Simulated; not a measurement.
Stackings of close-packed layers of Rh (one atom a layer), each relaxed to a stress under 0.05 GPa; h and k mark layers whose two neighbours have the same or different letters; energies count from the stacking AB (P6_3/mmc).

Method: DFT PBE, scalar-relativistic, plane waves, PAW.

Cutoff 420 eV, Gaussian smearing of 0.10 eV, energies at zero smearing, symmetry of each start kept, no spin polarisation.

```tsv
start	atoms	k mesh	excess energy (meV/atom)	excess energy on a denser mesh (meV/atom)	spacing of like layers (Å)	a (Å)	denser mesh
ABC (kkk)	3	18×18×7	-37.4	-38.1	2.211	2.709	30×30×14
ABAC (khkh)	4	18×18×5	-18.6	-18.9	2.209	2.712	30×30×10
ABCACB (hkkhkk)	6	18×18×4	-24.4	-25.4	2.212	2.709	30×30×8
ABABCBCAC (khhkhhkhh)	9	18×18×3	-10.4	-10.8	2.211	2.712	30×30×6
ABABCBC (khhkhhk)	7	18×18×3	-15.4	-15.9	2.211	2.711	30×30×6
```

Zero in every row: gap on the mesh (eV).

Small energy differences in metals hang on the k mesh (about 10 mJ/m² or 1 to 2 meV/atom on the mesh of the relaxation).

Timing: 6 timed runs behind this (PBE cell relaxation; inputs of 2 to 9 atoms) took 35 s to 6 min of wall time each (median 1.8 min), on one thread of Arm Neoverse V1 or Arm Neoverse V2. The hosts were shared with other jobs. The program was a development build.
